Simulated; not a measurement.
**Pressure against volume in GaNi**

The cell was reached from a generator's guess, though it ends in a space group that the Crystallography Open Database lists for this formula.

All numbers below come from DFT PBE, scalar-relativistic, plane waves, PAW. Plane waves to 420 eV, an 18×18×18 mesh through Γ for the 2-atom cell and 0.10 eV Gaussian smearing; no spin polarisation.

```cif
data_structure
_symmetry_space_group_name_H-M 'P 1'
_symmetry_Int_Tables_number 1
_cell_length_a 2.9180
_cell_length_b 2.9180
_cell_length_c 2.9180
_cell_angle_alpha 90.000
_cell_angle_beta 90.000
_cell_angle_gamma 90.000
_cell_volume 24.85
loop_
_atom_site_label
_atom_site_type_symbol
_atom_site_fract_x
_atom_site_fract_y
_atom_site_fract_z
_atom_site_occupancy
Ga1 Ga 0.50000 0.50000 0.50000 1
Ni1 Ni 0.00000 0.00000 0.00000 1
```

The cell was set to several volumes, with shape and atoms relaxed at each where symmetry leaves them free. Pressure is positive in compression, and energies count from the lowest row. No row has a gap on its mesh.

| row | V (Å³/atom) | P (GPa) | ΔE (meV/atom) |
| --- | --- | --- | --- |
| 1 | 10.932 | 26.65 | 109.4 |
| 2 | 11.305 | 18.15 | 57.7 |
| 3 | 11.678 | ? | ? |
| 4 | 12.050 | 5.03 | 5.6 |
| 5 | 12.423 | 0.00 | 0.0 |
| 6 | 12.796 | -4.20 | 5.1 |
| 7 | 13.168 | -7.70 | 19.1 |
| 8 | 13.665 | -11.32 | 49.0 |

Question: Find B = −V·ΔP/ΔV from rows 4 and 6 and from rows 1 and 2, and from the two its slope B′ and its value B0 at zero pressure.

Answer: Rows 4 and 6 give −(12.050 + 12.796)/2 × (-4.20 − (5.03))/(12.796 − 12.050) = 153.7 GPa at a mean pressure of 0.42 GPa. Rows 1 and 2 give −(10.932 + 11.305)/2 × (18.15 − (26.65))/(11.305 − 10.932) = 253.4 GPa at a mean pressure of 22.40 GPa. So B′ = (253.4 − 153.7)/(22.40 − (0.42)) = 4.54 and B0 = 153.7 − 4.54 × (0.42) = 151.8 GPa. A third-order Birch–Murnaghan fit to all the energies gives B0 = 152.4 GPa and B′ = 4.9.

Question: Estimate the pressure and energy of row 3.

Answer: From row 5, V0 = 12.423 × (1 + (0.00)/151.8) = 12.423 Å³/atom. Murnaghan's form P = (B0/B′)·[(V0/V)^B′ − 1] gives (151.8/4.54) × [(12.423/11.678)^4.54 − 1] = 10.84 GPa; the computed pressure is 11.01 GPa, so the estimate is off by -0.17 GPa. The work of compression from row 4, with the mean of the two pressures, gives ΔE = 5.6 + (10.84 + 5.03)/2 × (12.050 − 11.678)/160.2 × 1000 = 24.0 meV/atom (1 eV/Å³ = 160.2 GPa); the computed value is 24.0 meV/atom.

Trial moments died out on the coarse mesh, so the last step has no spin; another magnetic start might hold. All volumes keep the k mesh of the relaxed cell. A later test with randomly moved atoms came back to the same energy, though modes that don't fit the test's cell weren't probed.

Wall-clock times with 2 atoms in the input, where recorded: PBE single point (8 runs), 3.7 to 7.7 s each; PBE cell relaxation, 35 s. They ran on one thread of Intel Xeon Platinum 8375C (Ice Lake). Launch command: `dft run input.yaml --threads 1 --pin off --max-ram 2560MiB --backend cpu --events-out ev --progress --plain --runs-dir out`. Each time covers all that its run computed. The hosts were shared, so the times are rough. The program was a development build.
